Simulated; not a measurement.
Ba started on a Zn site in wurtzite ZnO, 96 atoms, charge 0

All numbers come from an electronic-structure code (PAW, plane waves, no spin–orbit coupling) at the single k point (¼, ¼, ¼) without its symmetry partners. The atoms were relaxed with PBEsol in a fixed cell; other functionals are single points on those atoms unless said otherwise. The valence top and gap of the host come from its small cell on a dense mesh, with the band extrema sought between the mesh points, lined up by the mean potential, PBEsol gap 0.70 eV, HSE06 gap 2.53 eV.

Relaxed structure:

```yaml
crystal:
  lattice:
    - [9.68977, 0.00000, 0.00000]
    - [0.00000, 11.18878, 0.00000]
    - [0.00000, 0.00000, 10.42904]
  atoms:
    - { symbol: Zn, position: [0.16465, 0.08261, 0.24849] }
    - { symbol: Zn, position: [0.16545, 0.08296, 0.74741] }
    - { symbol: Zn, position: [0.99976, 0.33331, 0.24932] }
    - { symbol: Zn, position: [0.99982, 0.33357, 0.74656] }
    - { symbol: Zn, position: [0.49977, 0.08210, 0.25051] }
    - { symbol: Zn, position: [0.49980, 0.08380, 0.74592] }
    - { symbol: Zn, position: [0.32782, 0.32955, 0.23801] }
    - { symbol: Zn, position: [0.32811, 0.32964, 0.76329] }
    - { symbol: Zn, position: [0.16630, 0.58344, 0.25074] }
    - { symbol: Zn, position: [0.16774, 0.58318, 0.74685] }
    - { symbol: Zn, position: [0.99979, 0.83264, 0.24721] }
    - { symbol: Zn, position: [0.99980, 0.83105, 0.75014] }
    - { symbol: Zn, position: [0.83488, 0.08264, 0.24850] }
    - { symbol: Zn, position: [0.83415, 0.08296, 0.74736] }
    - { symbol: Zn, position: [0.67166, 0.32959, 0.23802] }
    - { symbol: Zn, position: [0.67157, 0.32963, 0.76327] }
    - { symbol: Zn, position: [0.49976, 0.59069, 0.23803] }
    - { symbol: Zn, position: [0.49981, 0.58944, 0.76348] }
    - { symbol: Zn, position: [0.33189, 0.83547, 0.24878] }
    - { symbol: Zn, position: [0.33337, 0.83430, 0.74777] }
    - { symbol: Zn, position: [0.83325, 0.58345, 0.25078] }
    - { symbol: Zn, position: [0.83192, 0.58323, 0.74686] }
    - { symbol: Zn, position: [0.66765, 0.83544, 0.24875] }
    - { symbol: Zn, position: [0.66624, 0.83432, 0.74781] }
    - { symbol: Zn, position: [0.99960, 0.16784, 0.49699] }
    - { symbol: Zn, position: [0.99962, 0.16741, 0.99764] }
    - { symbol: Zn, position: [0.32509, 0.15873, 0.49731] }
    - { symbol: Zn, position: [0.33268, 0.16102, 0.99878] }
    - { symbol: Zn, position: [0.16161, 0.41488, 0.49865] }
    - { symbol: Zn, position: [0.16250, 0.41878, 0.99899] }
    - { symbol: Zn, position: [0.99963, 0.66272, 0.49872] }
    - { symbol: Zn, position: [0.99962, 0.66581, 0.99984] }
    - { symbol: Zn, position: [0.67409, 0.15879, 0.49727] }
    - { symbol: Zn, position: [0.66662, 0.16102, 0.99877] }
    - { symbol: Zn, position: [0.49964, 0.41694, 0.99842] }
    - { symbol: Zn, position: [0.33002, 0.67828, 0.49761] }
    - { symbol: Zn, position: [0.32810, 0.66987, 0.99934] }
    - { symbol: Zn, position: [0.15987, 0.91504, 0.50044] }
    - { symbol: Zn, position: [0.16521, 0.91678, 0.99782] }
    - { symbol: Zn, position: [0.83746, 0.41493, 0.49871] }
    - { symbol: Zn, position: [0.83674, 0.41876, 0.99900] }
    - { symbol: Zn, position: [0.66916, 0.67829, 0.49768] }
    - { symbol: Zn, position: [0.67114, 0.66985, 0.99932] }
    - { symbol: Zn, position: [0.49963, 0.91836, 0.49729] }
    - { symbol: Zn, position: [0.49962, 0.91612, 0.99856] }
    - { symbol: Zn, position: [0.83935, 0.91506, 0.50039] }
    - { symbol: Zn, position: [0.83405, 0.91678, 0.99785] }
    - { symbol: O, position: [0.99979, 0.16768, 0.18643] }
    - { symbol: O, position: [0.99982, 0.16717, 0.68663] }
    - { symbol: O, position: [0.33313, 0.16095, 0.18629] }
    - { symbol: O, position: [0.33248, 0.16806, 0.68749] }
    - { symbol: O, position: [0.16303, 0.41934, 0.18638] }
    - { symbol: O, position: [0.16938, 0.41567, 0.68835] }
    - { symbol: O, position: [0.99979, 0.66577, 0.18879] }
    - { symbol: O, position: [0.99985, 0.66506, 0.68757] }
    - { symbol: O, position: [0.66642, 0.16096, 0.18626] }
    - { symbol: O, position: [0.66714, 0.16806, 0.68748] }
    - { symbol: O, position: [0.49976, 0.41767, 0.19419] }
    - { symbol: O, position: [0.49987, 0.41691, 0.73955] }
    - { symbol: O, position: [0.32768, 0.66992, 0.18676] }
    - { symbol: O, position: [0.33545, 0.66637, 0.68753] }
    - { symbol: O, position: [0.16491, 0.91667, 0.18624] }
    - { symbol: O, position: [0.16517, 0.91572, 0.68914] }
    - { symbol: O, position: [0.83654, 0.41936, 0.18639] }
    - { symbol: O, position: [0.83032, 0.41571, 0.68842] }
    - { symbol: O, position: [0.67190, 0.66989, 0.18676] }
    - { symbol: O, position: [0.66419, 0.66639, 0.68762] }
    - { symbol: O, position: [0.49979, 0.91591, 0.18752] }
    - { symbol: O, position: [0.49981, 0.91691, 0.68670] }
    - { symbol: O, position: [0.83468, 0.91667, 0.18627] }
    - { symbol: O, position: [0.83446, 0.91571, 0.68911] }
    - { symbol: O, position: [0.15956, 0.07767, 0.43672] }
    - { symbol: O, position: [0.16467, 0.08261, 0.93598] }
    - { symbol: O, position: [0.99952, 0.33280, 0.43733] }
    - { symbol: O, position: [0.99963, 0.33327, 0.93505] }
    - { symbol: O, position: [0.49960, 0.08616, 0.43999] }
    - { symbol: O, position: [0.49963, 0.08188, 0.93483] }
    - { symbol: O, position: [0.30064, 0.31467, 0.42214] }
    - { symbol: O, position: [0.32933, 0.33060, 0.95135] }
    - { symbol: O, position: [0.16975, 0.58259, 0.44087] }
    - { symbol: O, position: [0.16559, 0.58390, 0.93558] }
    - { symbol: O, position: [0.99963, 0.82730, 0.43645] }
    - { symbol: O, position: [0.99962, 0.83178, 0.93840] }
    - { symbol: O, position: [0.83960, 0.07772, 0.43675] }
    - { symbol: O, position: [0.83458, 0.08259, 0.93594] }
    - { symbol: O, position: [0.69854, 0.31471, 0.42216] }
    - { symbol: O, position: [0.66991, 0.33060, 0.95134] }
    - { symbol: O, position: [0.49959, 0.62258, 0.42166] }
    - { symbol: O, position: [0.49960, 0.58812, 0.95154] }
    - { symbol: O, position: [0.32938, 0.84301, 0.43727] }
    - { symbol: O, position: [0.33244, 0.83501, 0.93638] }
    - { symbol: O, position: [0.82946, 0.58265, 0.44093] }
    - { symbol: O, position: [0.83365, 0.58390, 0.93561] }
    - { symbol: O, position: [0.66984, 0.84299, 0.43725] }
    - { symbol: O, position: [0.66681, 0.83502, 0.93641] }
    - { symbol: Ba, position: [0.49954, 0.41962, 0.50321] }
```

Chemical potentials μ are those of reference phases of the elements at zero temperature by the same functional (the usual solids, diamond for C, grey Sn, and the molecules H2, N2, O2, F2, Cl2, Br2 and S8).

| functional | E(defect) − E(host) − Σ nμ + q·E_VBM (eV) | monopole (eV) | alignment (eV) | formation energy at E_F = VBM (eV) | moment (μB) | wall time, shared host |
| --- | --- | --- | --- | --- | --- | --- |
| PBEsol | -1.13 | 0.00 | 0.00 | -1.13 | 0 (no spin) | 6.1 s on NVIDIA GB200 (relaxation) |
| HSE06 | -0.49 | 0.00 | 0.00 | -0.49 | 0 (no spin) | 38 s on NVIDIA GB200 |

HSE06 one-electron levels near the gap (the ten most localised at most), from the host's valence top:

```
level (eV)  spin  filling  atoms sharing it  element of the atom with most weight
     -0.27  both     2.00              58.0                                spread
     -0.24  both     2.00              59.3                                spread
     -0.22  both     2.00              51.6                                spread
     -0.20  both     2.00              35.7                                spread
     -0.12  both     2.00              33.6                                spread
     -0.03  both     2.00              70.5                                spread
      0.04  both     2.00              69.6                                spread
```

All elements are taken at their own reference at once; growth conditions shift these energies, within the limits that competing phases set.

One k point and a cell of this size can leave errors of several tenths of an eV in such numbers.
